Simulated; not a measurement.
**Zn started on an O site next to O started in the widest void in bixbyite In2O3, 81 atoms, charge 0 (first site at 0.610, 0.345, 0.382 in fractions of the cell)**

All numbers come from an electronic-structure code (PAW, plane waves, no spin–orbit coupling) at the single k point (¼, ¼, ¼) without its symmetry partners. The atoms were relaxed with PBEsol in a fixed cell; other functionals are single points on those atoms unless said otherwise. The valence top and gap of the host come from its small cell on a dense mesh, with the band extrema sought between the mesh points, lined up by the mean potential, PBEsol gap 1.04 eV, r²SCAN gap 1.65 eV.

Cell: a = 10.161 Å, b = 10.161 Å, c = 10.161 Å, α = 90.00°, β = 90.00°, γ = 90.00°.

Nearest atoms after relaxation, from the placed atom (for vacancies from the middle of the vacant sites): O at 2.08 Å, O at 2.08 Å, O at 2.09 Å, O at 2.35 Å, O at 2.36 Å, O at 2.36 Å, In at 2.59 Å, In at 2.66 Å.

Chemical potentials μ are those of reference phases of the elements at zero temperature by the same functional (the usual solids, diamond for C, grey Sn, and the molecules H2, N2, O2, F2, Cl2, Br2 and S8).

```csv
functional,E(defect) − E(host) − Σ nμ + q·E_VBM (eV),monopole (eV),alignment (eV),formation energy at E_F = VBM (eV),moment (μB),"wall time, shared host"
PBEsol,1.95,0.00,0.00,1.95,0 (no spin),43 s on NVIDIA H100 (relaxation)
```

(1) Estimate the formation energy and moment that r²SCAN gives on these atoms.

r²SCAN one-electron levels near the gap (the ten most localised at most), from the host's valence top:

```tsv
level (eV)	spin	filling	atoms sharing it	element of the atom with most weight
-0.15	both	2.00	40.9	spread
-0.15	both	2.00	41.2	spread
-0.14	both	2.00	41.9	spread
-0.10	both	2.00	46.5	spread
-0.06	both	2.00	37.8	spread
-0.06	both	2.00	42.7	spread
-0.05	both	2.00	30.2	spread
0.01	both	2.00	43.3	spread
0.02	both	2.00	42.6	spread
0.03	both	2.00	46.4	spread
```

All elements are taken at their own reference at once; growth conditions shift these energies, within the limits that competing phases set.

One k point and a cell of this size can leave errors of several tenths of an eV in such numbers.

Answers

(1) 2.59 eV at E_F = VBM, moment 0 (no spin).
